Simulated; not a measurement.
Calculated with an electronic-structure code: K, settings compared

Run with:

```bash
dft run input.yaml --threads 1 --pin off --max-ram 2560MiB --backend cpu --events-out ev --progress --plain --runs-dir out
```

input.yaml:

```yaml
crystal:
  lattice:
    - [-2.562954, 2.562954, 2.562954]
    - [2.562954, -2.562954, 2.562954]
    - [2.562954, 2.562954, -2.562954]
  atoms:
    - { symbol: K, position: [0.0, 0.0, 0.0] }
  symmetry: { tolerance: 0.0003 }
kpoints:
  mp_grid: { grid: [5, 5, 5], shift: [0, 0, 0] }
magnetization:
  spin_polarized: false
scf:
  occupations: { method: gaussian, width: 0.0557 }
hamiltonian:
  pseudopotentials: { kind: paw }
  xc: pbe
basis:
  ecutwfc: 420
output:
  forces: true
  stress: true
  eigenvalues: true
  write_density: true
  write_potential: true
  elf: true
  volumetric_format: npy
```

Origin of the cell: a known structure type with other elements, at an estimated volume, so it need not be a known compound.

Output of this run (shortened):

```
Pseudopotentials: kind: paw
Pseudopotential: K, paw, valence charge 9, recommended cutoff 420 eV (normal), K.paw
Functional definition: PBE
  exchange = pbe_x(kappa = kappa, mu = beta*pi^2/3)
  correlation = pbe_c(beta = beta)
Crystal: 1 atoms, lattice volume = 67.341 Å³
Basis set: ecut = 420 eV, 1289 PW (Γ), exchange–correlation on 60×60×60 points (8 copies of the dense FFT grid, shifted against one another)
Bands: 9, of which v1, the nominal top of the filled ones, is band 5 counted from 1 (4 counted from 0)
Symmetry: 48 space group operations
Space group: Im-3m (ITA 229), of the structure as read, at distance tolerance 1.2e-3 Å
k-points: 10 of 125
Initial density: superposition of atomic densities (neutral atoms: chi_scale 0, normalization atom), corrected by the library's trained network
Functional: x = pbe(κ = 0.804, μ = 0.219515), c = pbe(β = 0.066725)
SCF iter   1: F=—  HF=-1537.776616 eV  Δρ=2.55e-4  dr2=2.23e-5
SCF iter   2: F=—  HF=-1537.776414 eV  Δρ=2.11e-4  dr2=2.98e-5
SCF iter   3: F=—  HF=-1537.776439 eV  Δρ=7.16e-5  dr2=2.20e-6
SCF iter   4: F=—  HF=-1537.776443 eV  Δρ=5.63e-5  dr2=1.98e-6
SCF iter   5: F=-1537.776442 eV  HF=-1537.776442 eV  Δρ=8.51e-6  dr2=4.78e-8
SCF iter   6: F=-1537.776442 eV  HF=-1537.776442 eV  Δρ=1.54e-6  dr2=1.43e-9
SCF 1 converged in 6 iterations: F = -1537.776442 eV  dr2 = 1.43e-9
SCF converged after 6 iterations
Free energy (F): -1537.776442 eV
Harris-Foulkes:  -1537.776442 eV  (|F-HF|=1.25e-9)
Internal energy: -1537.771088 eV  (E = F + TS)
E sigma→0 (E₀):  -1537.773765 eV
Entropy (-TS):   -0.005354 eV (-5.354 meV/atom)
Fermi energy:    2.205974 eV
--- Per-component energies (eV) ---
  E_band       = -139.133433
  E_kinetic    = 252.442118
  E_local      = -734.370537  (includes V_loc(G=0)·N_el)
  E_nonlocal   = 12.995971
  E_hartree    = 260.979530
  E_xc         = -133.902039
  E_vxc        = -163.231684  (∫ρ·V_xc dr)
  E_paw        = -781.872667  (= ΣΔE_a)
  E_vpaw       = -28.929423  (= ΣTr[D̂ρ^β])
  E_aug_tail   = -0.000003  (compensation charges beyond the density's cutoff)
  E_ewald      = -414.043462
  E_smearing   = -0.005354  (= −TS)
  Σ components = -1537.776442   (vs F -1537.776442, Δ=0.00e0)
--- Forces (eV/Å), atoms counted from 1 ---
  atom   1  K      0.000000    -0.000000     0.000000
  max |Σ_I F_I| component: 0.0 eV/Å
--- Stress (GPa, compression-positive) ---
        0.377613       0.000000      -0.000000
       -0.000000       0.377613      -0.000000
       -0.000000      -0.000000       0.377613
  P = ⅓ Tr σ = 0.3776 GPa (3.776 kbar)
```

The same input was run again with these changes:

1. `kpoints.mp_grid.shift` [0, 0, 0] → [0.5, 0.5, 0.5]
2. `scf.eigensolver.kind` default → davidson; `basis.precision` default → f64
3. `hamiltonian.xc` pbe → r2scan; `crystal.symmetry` { tolerance: 0.0003 } → { detect: false }; `scf.occupations.width` 0.0557 → default; `scf.occupations.method` gaussian → tetrahedron_uncorrected
4. `total_charge` default → 10; `scf.max_iter` default → 75

| run | end | SCF iterations | P (GPa) | max force component (eV/Å) | moment (μB) | ΔE(σ→0) (meV/atom) |
| --- | --- | --- | --- | --- | --- | --- |
| base | converged | 6 | 0.38 | 0.000 | – | 0 |
| 1 | converged | 6 | 0.42 | 0.000 | – | 27.52 |
| 2 | converged | 6 | 0.38 | 0.000 | – | 0.00 |
| 3 | converged | 6 | 0.68 | 0.000 | – | – |
| 4 | input refused | 0 | – | – | – | – |

Energies are compared only where functional, datasets, charge and starting cell are the same.

Caveats of the base run: no moments, though an odd count or open d shells may carry them; the k mesh is coarse if the cell is a metal.

Run 3: the cutoff lies below the datasets' advice.

The base run took 0.71 s of wall time on 1 CPU thread(s) of a shared host, from the program's own first density.
